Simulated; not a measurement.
# GaBi (zincblende type): from bands to localised orbitals

Where do the localised orbitals of GaBi (zincblende type) sit, how far are they spread, and how do the settings change that? The runs, in order: PBE, anion s p, 4×4×4; PBE, anion s p, 6×6×6; PBE, anion p, 4×4×4; PBE, all s p, disentangled, 4×4×4; PBE, cation s and anion p, disentangled, 4×4×4; r2SCAN, anion s p, 4×4×4; r2SCAN, cation s and anion p, disentangled, 4×4×4; r2SCAN, all s p, disentangled, 4×4×4 (level, trial orbitals, Wannier mesh).

Program: an electronic-structure code. Level of theory: plane waves, PAW. These are calculated values, not measurements.

## Step 1: The starting structure

Symmetry: F-43m, No. 216, cubic system. Conventional cell: a = 6.358 Å, b = 6.358 Å, c = 6.358 Å, α = 90.00°, β = 90.00°, γ = 90.00°. Around Ga (site symmetry -43m) lie 4 Bi at 2.75 Å. Bi (site symmetry -43m) is surrounded by 4 Ga at 2.75 Å.

Coordinates:

```
Ga Bi
1.0
     0.00000    3.17891    3.17891
     3.17891    0.00000    3.17891
     3.17891    3.17891    0.00000
Ga Bi
1 1
Direct
  0.00000 0.00000 0.00000
  0.25000 0.25000 0.25000
```

The cell was relaxed beforehand with r2SCAN; those runs aren't shown. No run includes spin-orbit coupling, which matters for Bi.

## Step 2: PBE, anion s p, 4×4×4

Contents of input.yaml:

```yaml
crystal:
  lattice:
    - [0.0, 3.1789070327, 3.1789070327]
    - [3.1789070327, 0.0, 3.1789070327]
    - [3.1789070327, 3.1789070327, 0.0]
  atoms:
    - { symbol: Ga, position: [0.0, 0.0, 0.0] }
    - { symbol: Bi, position: [0.25, 0.25, 0.25] }
kpoints:
  mp_grid: { grid: [6, 6, 6] }
  band_path:
    path:
      - [[0.0, 0.0, 0.0], [-0.5, -0.5, -2.829064060589e-33], [-0.375, -0.375, 0.25]]
      - [[-0.375, -5.44534975805e-18, 0.375], [0.0, 0.0, 0.0], [-1.299198099118e-17, -1.299198099118e-17, 0.5], [-0.5, -0.25, 0.25], [-0.5, -0.5, -2.829064060589e-33]]
    npoints: 10
hamiltonian:
  xc: pbe
scf:
  occupations: { method: fermi_dirac, width: 0.02 }
  n_extra_bands: 6
output:
  forces: false
  stress: false
  eigenvalues: true
  wannier:
    kmesh: [4, 4, 4]
    projections: [{ species: Bi, l: s, shell: 6 }, { species: Bi, l: p, shell: 6 }]
    minimise: true
    write_hr: true
    conv_tol: 1.0e-08
    max_iter: 3000
  write_density: true
  write_potential: true
  elf: true
  volumetric_format: npy
```

Run with:

```bash
> dft run input.yaml --threads 4 --pin off --max-ram 3686MiB --backend cpu --events-out ev --progress --plain --runs-dir out
```

What it wrote, cut to the lines that bear on the results:

```text
Warning: RAYON_NUM_THREADS=4 ignored (pool sized by the plan → 4); use --threads N
scf.n_extra_bands = 6 over 14 filled bands (N_el = 28.0): the run solves 20 bands
[...]
Pseudopotentials: kind: paw
Pseudopotential: Ga, paw, valence charge 13, recommended cutoff 420 eV (normal), Ga.paw
Pseudopotential: Bi, paw, valence charge 15, recommended cutoff 420 eV (normal), Bi.paw
Functional definition: PBE
[...]
Crystal: 2 atoms, lattice volume = 64.249 Å³
Basis set: ecut = 420 eV, 1243 PW (Γ)
Bands: 20, of which v1, the nominal top of the filled ones, is band 14 counted from 1 (13 counted from 0)
Symmetry: 24 space group operations
Space group: F-43m (ITA 216), of the structure as read, at distance tolerance 4.0e-5 Å
[...]
SCF converged after 6 iterations
Free energy (F): -16179.505982 eV
[...]
E sigma→0 (E₀):  -16179.505374 eV
Entropy (-TS):   -0.001215 eV (-0.607 meV/atom)
Fermi energy:    7.331023 eV
[...]
--- Band table (eV; the first three rows and the last of 16) ---
  k-point 0: bands = ["-15.0294", "-15.0294", "-15.0294", "-14.9945", "-14.9945", "-7.4688", "-7.4688", "-7.4688", "-7.4318", "-7.4318", "-4.6039", "5.8020", "7.6724", "7.6724", "7.6724", "10.3403", "10.3403", "10.3403", "12.6067", "16.3991"]
[...]
Wannier search: line search 1 of at most 3000: gauge-dependent spread (as the search counts it) 4.3095714 Å², largest recent change 2.9e-1 Å² and fall left 3.0e-3 Å² against conv_tol 1.0e-8 Å², 0 stops escaped
```

It took 4.4 s on 4 threads of Arm Neoverse N1, shared host; peak memory 0.41 GiB.

wannier.win names the bands that the functions span: 11, combinations of 12-15 (counted from 1; 14 are filled by count, though the bands overlap). Combinations are drawn from entangled bands, so such a model needn't follow any one band.

The head of wannier.spreads.toml:

```toml
omega_i_ang2 = 8.98085303087339
omega_d_ang2 = 0.0066894915212356455
omega_od_ang2 = 0.7914506446522129
omega_total_ang2 = 9.778993167046838
least_projectability = 0.7386691657818489
b_vectors_match_mmn = true
n_iter = 21
converged = true
rejected_fitted_steps = 0
```

The functions (centres in Å, on-site energies from the highest level of the last filled band):

| n | x | y | z | spread (Å²) | on-site (eV) | nearest atoms | distance (Å) |
| --- | --- | --- | --- | --- | --- | --- | --- |
| 1 | 0.983 | 2.196 | 2.196 | 2.445 | -5.179 | Bi2 | 1.05 |
| 2 | 2.196 | 2.196 | 0.983 | 2.445 | -5.179 | Bi2 | 1.05 |
| 3 | 0.983 | 0.983 | 0.983 | 2.445 | -5.179 | Bi2 | 1.05 |
| 4 | 2.196 | 0.983 | 2.196 | 2.445 | -5.179 | Bi2 | 1.05 |

The largest hoppings ⟨m, 0|H|n, R⟩, one of each Hermitian pair (signs follow the phases of the functions):

| m | n | R | distance (Å) | t (eV) |
| --- | --- | --- | --- | --- |
| 3 | 4 | 0 0 0 | 1.71 | -1.951 |
| 2 | 4 | 0 0 0 | 1.71 | -1.951 |
| 1 | 4 | 0 0 0 | 1.71 | 1.951 |
| 1 | 3 | 0 0 0 | 1.71 | 1.951 |
| 2 | 3 | 0 0 0 | 1.71 | -1.951 |
| 1 | 2 | 0 0 0 | 1.71 | 1.951 |
| 4 | 3 | 0 1 0 | 2.78 | -0.882 |
| 4 | 2 | 0 1 -1 | 2.78 | -0.882 |

Interpolated bands at the corners of the path, eV from the highest level of the last filled band:

| point | e1 | e2 | e3 | e4 |
| --- | --- | --- | --- | --- |
| Γ | -12.28 | 0.00 | 0.00 | 0.00 |
| X | -10.64 | -6.20 | -2.45 | -2.45 |
| U | -10.67 | -6.23 | -3.54 | -2.08 |
| K | -10.67 | -6.23 | -3.54 | -2.08 |
| Γ | -12.28 | 0.00 | 0.00 | 0.00 |
| L | -11.12 | -6.25 | -1.12 | -1.12 |
| W | -10.62 | -6.05 | -3.16 | -2.92 |
| X | -10.64 | -6.20 | -2.45 | -2.45 |

Along the path each interpolated band stays within 0.06, 1.14, 0.33, 0.08 eV of the nearest computed level, from the lowest band up.

Misses of an eV or more mean that the model does not follow those bands.

Axes a, b and c in the maps are those of this run's conventional cell (a, b, c = 6.358, 6.358, 6.358 Å).

Density in a lattice plane of the grid's cell (edges 6.36 and 6.36 Å, at 0.000 of the third edge), which holds Ga.

Values in e/Å³, 12 rows by 12 columns:
```
 4.68  0.98  0.22  0.09  0.04  0.02  0.02  0.02  0.04  0.09  0.22  0.97
 0.28  0.22  0.15  0.10  0.07  0.04  0.04  0.04  0.07  0.10  0.15  0.22
 0.08  0.09  0.10  0.11  0.10  0.09  0.09  0.09  0.10  0.12  0.10  0.09
 0.04  0.04  0.07  0.10  0.15  0.22  0.28  0.22  0.15  0.10  0.07  0.04
 0.02  0.02  0.04  0.09  0.22  0.98  4.68  0.97  0.22  0.09  0.04  0.02
 0.01  0.02  0.04  0.08  0.28  4.68 52.22  4.68  0.28  0.09  0.04  0.02
 0.02  0.02  0.04  0.09  0.22  0.97  4.68  0.98  0.22  0.09  0.04  0.02
 0.04  0.04  0.07  0.10  0.15  0.22  0.28  0.22  0.15  0.10  0.07  0.04
 0.09  0.09  0.10  0.12  0.10  0.09  0.08  0.09  0.10  0.11  0.10  0.09
 0.28  0.22  0.15  0.10  0.07  0.04  0.04  0.04  0.07  0.10  0.15  0.22
 4.68  0.97  0.22  0.09  0.04  0.02  0.02  0.02  0.04  0.09  0.22  0.98
52.22  4.68  0.28  0.09  0.04  0.02  0.01  0.02  0.04  0.08  0.28  4.68
```
Columns run along the first of these edges and rows up along the second, over one cell in 12 and 12 even steps from the bottom left corner. Atoms in the plane (fractional): Ga at (0.00, 0.00), Ga at (0.50, 0.50).

ELF in the same plane.

Values, 12 rows by 12 columns:
```
0.12 0.25 0.37 0.31 0.13 0.04 0.02 0.04 0.13 0.31 0.37 0.25
0.30 0.37 0.45 0.37 0.26 0.13 0.07 0.13 0.26 0.37 0.46 0.37
0.26 0.31 0.37 0.38 0.37 0.31 0.26 0.31 0.37 0.38 0.37 0.31
0.07 0.13 0.26 0.37 0.45 0.37 0.30 0.37 0.46 0.37 0.26 0.13
0.02 0.04 0.13 0.31 0.37 0.25 0.12 0.25 0.37 0.31 0.13 0.04
0.01 0.02 0.07 0.26 0.30 0.12 0.50 0.12 0.30 0.26 0.07 0.02
0.02 0.04 0.13 0.31 0.37 0.25 0.12 0.25 0.37 0.31 0.13 0.04
0.07 0.13 0.26 0.37 0.46 0.37 0.30 0.37 0.45 0.37 0.26 0.13
0.26 0.31 0.37 0.38 0.37 0.31 0.26 0.31 0.37 0.38 0.37 0.31
0.30 0.37 0.46 0.37 0.26 0.13 0.07 0.13 0.26 0.37 0.45 0.37
0.12 0.25 0.37 0.31 0.13 0.04 0.02 0.04 0.13 0.31 0.37 0.25
0.50 0.12 0.30 0.26 0.07 0.02 0.01 0.02 0.07 0.26 0.30 0.12
```
Columns run along the first of these edges and rows up along the second, over one cell in 12 and 12 even steps from the bottom left corner. Atoms in the plane (fractional): Ga at (0.00, 0.00), Ga at (0.50, 0.50).

Both are smooth fields of the valence electrons: close to the nuclei they are not physical.

Outside the cores ELF peaks at 0.60 on the Ga–Bi line, 1.4 Å from Ga.

## Step 3: PBE, anion s p, 6×6×6

input.yaml: that of step 2 with these lines changed.

```diff
@@ -25,3 +25,3 @@
   wannier:
-    kmesh: [4, 4, 4]
+    kmesh: [6, 6, 6]
     projections: [{ species: Bi, l: s, shell: 6 }, { species: Bi, l: p, shell: 6 }]
@@ -31,5 +31 @@
     max_iter: 3000
-  write_density: true
-  write_potential: true
-  elf: true
-  volumetric_format: npy
```

Run with:

```bash
> dft run input.yaml --threads 4 --pin off --max-ram 3686MiB --backend cpu --events-out ev --progress --plain --runs-dir out
```

What it wrote:

```text
Warning: RAYON_NUM_THREADS=4 ignored (pool sized by the plan → 4); use --threads N
scf.n_extra_bands = 6 over 14 filled bands (N_el = 28.0): the run solves 20 bands
Engine: dft, aarch64-unknown-linux-gnu
[... 4 set-up lines as earlier in the session ...]
  parameter kappa = 0.804
  parameter beta = 0.06672455060314922
  exchange = pbe_x(kappa = kappa, mu = beta*pi^2/3)
  correlation = pbe_c(beta = beta)
Crystal: 2 atoms, lattice volume = 64.249 Å³
Basis set: ecut = 420 eV, 1243 PW (Γ)
Bands: 20, of which v1, the nominal top of the filled ones, is band 14 counted from 1 (13 counted from 0)
[... 2 set-up lines as earlier in the session ...]
k-points: 16 of 216 (time reversal used)
Non-local potential: Ga, projectors of the file, l = 0: 2, l = 1: 2, l = 2: 3, l = 3: 1
Non-local potential: Bi, projectors of the file, l = 0: 2, l = 1: 2, l = 2: 2, l = 3: 2
PAW form: soft (Blöchl's): semilocal exchange-correlation on the pseudo side does not see the compensation charge
PAW one-centre angular grid: Ga, 590 points (default); XC on 64 Gauss nodes
PAW one-centre angular grid: Bi, 590 points (default); XC on 64 Gauss nodes
Initial density: superposition of atomic densities (neutral atoms: chi_scale 0, normalization atom), corrected by the library's trained network
Initial wavefunctions: pseudopotential atomic-orbital guess
Functional: x = pbe(κ = 0.804, μ = 0.2195149727645171), c = pbe(β = 0.06672455060314922)
SCF iter   1: F=—  HF=-16179.505760 eV  |F-HF|=—  |Δ(HF+E_count)|=         —  Δρ=1.02e-3  dr2=1.24e-3  ethr=1.77e-3  ⟨swp⟩=6.4  Hψ=1632  notcnv=0
preconditioner: auto → none  [insulator: Δε(μ)=0.192 eV  Ē_g=20.126 eV  σ=0.020 eV  W_gap=0.90  n_scr=14 (ndim 8)  ℏωp=24.5 eV  f_vac=0.110  D(μ)=0.84/eV (n_scr^D=0)  ε∞_Penn≈2.5]
SCF iter   2: F=—  HF=-16179.505781 eV  |F-HF|=—  |Δ(HF+E_count)|=   2.10e-5  Δρ=4.58e-4  dr2=2.16e-4  ethr=4.43e-6  ⟨swp⟩=2.1  Hψ=743  notcnv=0  defer=25
SCF iter   3: F=—  HF=-16179.505996 eV  |F-HF|=—  |Δ(HF+E_count)|=   2.16e-4  Δρ=2.34e-4  dr2=2.70e-5  ethr=7.72e-7  ⟨swp⟩=2.0  Hψ=499  notcnv=0  defer=25
SCF iter   4: F=—  HF=-16179.505976 eV  |F-HF|=—  |Δ(HF+E_count)|=   2.05e-5  Δρ=7.15e-5  dr2=3.57e-6  ethr=9.63e-8  ⟨swp⟩=2.0  Hψ=434  notcnv=0  defer=25
SCF iter   5: F=—  HF=-16179.505982 eV  |F-HF|=—  |Δ(HF+E_count)|=   5.62e-6  Δρ=3.18e-5  dr2=9.92e-7  ethr=1.27e-8  ⟨swp⟩=2.0  Hψ=519  notcnv=0  defer=25
SCF iter   6: F=-16179.505982 eV  HF=-16179.505981 eV  |F-HF|=6.21e-8  |Δ(HF+E_count)|=   1.32e-7  Δρ=8.94e-6  dr2=2.87e-8  ethr=3.57e-10  ⟨swp⟩=6.2  Hψ=1372  notcnv=0
SCF 1 converged in 6 iterations: F = -16179.505982 eV  dr2 = 2.87e-8
NSCF: frozen V_eff on 62 k-points
NSCF: frozen V_eff on 19 k-points
the Wannier pass solved 19 of the 216 points of its mesh, and has the states at the others by symmetry: states obtained by the crystal's operations at points that were solved too leave a residual of 5.36e-13 eV (read by the count's bands and the next), within 6.67e-6 eV
NSCF: frozen V_eff on 19 k-points
the Wannier pass solved 19 of the 216 points of its mesh, and has the states at the others by symmetry: states obtained by the crystal's operations at points that were solved too leave a residual of 4.92e-13 eV (read by the count's bands and the next), within 6.67e-6 eV
SCF converged after 6 iterations
Free energy (F): -16179.505982 eV
Harris-Foulkes:  -16179.505981 eV  (|F-HF|=6.21e-8)
Internal energy: -16179.504767 eV  (E = F + TS)
E sigma→0 (E₀):  -16179.505374 eV
Entropy (-TS):   -0.001215 eV (-0.607 meV/atom)
Fermi energy:    7.331023 eV
--- Per-component energies (eV) ---
  E_band       = -205.387048
  E_kinetic    = 418.344523
  E_local      = -3909.374525  (includes V_loc(G=0)·N_el)
  E_nonlocal   = 981.904387
  E_hartree    = 1599.917291
  E_xc         = -219.400943
  E_vxc        = -201.013006  (∫ρ·V_xc dr)
  E_paw        = -12651.045393  (= ΣΔE_a)
  E_vpaw       = -695.082302  (= ΣTr[D̂ρ^β])
  E_aug_tail   = -0.000546  (compensation charges beyond the density's cutoff)
  E_ewald      = -2399.849560
  E_smearing   = -0.001215  (= −TS)
  E_closure    = -0.000000  (closes the sum)
  Σ components = -16179.505982   (vs F -16179.505982, Δ=0.00e0)
--- Band table (eV; the first three rows and the last of 16) ---
  k-point 0: bands = ["-15.0294", "-15.0294", "-15.0294", "-14.9945", "-14.9945", "-7.4688", "-7.4688", "-7.4688", "-7.4318", "-7.4318", "-4.6039", "5.8020", "7.6724", "7.6724", "7.6724", "10.3403", "10.3403", "10.3403", "12.6067", "16.3991"]
  k-point 1: bands = ["-15.0293", "-15.0277", "-15.0277", "-14.9940", "-14.9940", "-7.4791", "-7.4663", "-7.4663", "-7.4324", "-7.4324", "-4.3773", "4.2210", "7.2872", "7.2872", "7.8884", "10.8466", "10.8466", "11.1112", "13.9279", "15.2121"]
  k-point 2: bands = ["-15.0291", "-15.0246", "-15.0246", "-14.9926", "-14.9926", "-7.4985", "-7.4617", "-7.4617", "-7.4333", "-7.4333", "-3.8179", "2.2241", "6.7596", "6.7596", "7.4793", "11.3236", "11.3236", "13.4282", "14.0053", "15.5966"]
  k-point 15: bands = ["-15.0327", "-15.0205", "-15.0150", "-14.9968", "-14.9882", "-7.5231", "-7.4519", "-7.4503", "-7.4374", "-7.4345", "-2.9553", "1.0756", "4.6625", "4.8531", "10.0486", "10.0938", "13.2169", "13.3934", "16.9977", "17.2727"]
Wannier search: line search 1 of at most 3000: gauge-dependent spread (as the search counts it) 4.5395940 Å², largest recent change 5.2e-1 Å² and fall left 2.7e-3 Å² against conv_tol 1.0e-8 Å², 0 stops escaped
```

Run time: 5.6 s. Hardware: 4 threads of Arm Neoverse N1, shared host; peak memory 0.44 GiB.

wannier.win names the bands that the functions span: 11, combinations of 12-15 (counted from 1; 14 are filled by count, though the bands overlap). Combinations are drawn from entangled bands, so such a model needn't follow any one band.

The head of wannier.spreads.toml:

```toml
omega_i_ang2 = 10.603594455779245
omega_d_ang2 = 0.008927474775091725
omega_od_ang2 = 0.7255094779675328
omega_total_ang2 = 11.33803140852187
least_projectability = 0.7227139854981647
b_vectors_match_mmn = true
n_iter = 23
converged = true
rejected_fitted_steps = 0
```

The functions (centres in Å, on-site energies from the highest level of the last filled band):

| n | x | y | z | spread (Å²) | on-site (eV) | nearest atoms | distance (Å) |
| --- | --- | --- | --- | --- | --- | --- | --- |
| 1 | 0.994 | 2.185 | 2.185 | 2.835 | -5.194 | Bi2 | 1.03 |
| 2 | 2.185 | 0.994 | 2.185 | 2.835 | -5.194 | Bi2 | 1.03 |
| 3 | 0.994 | 0.994 | 0.994 | 2.835 | -5.194 | Bi2 | 1.03 |
| 4 | 2.185 | 2.185 | 0.994 | 2.835 | -5.194 | Bi2 | 1.03 |

Along the path each interpolated band stays within 0.01, 1.21, 0.19, 0.15 eV of the nearest computed level, from the lowest band up.

Misses of an eV or more mean that the model does not follow those bands.

(Continued in part 2 of 3.)
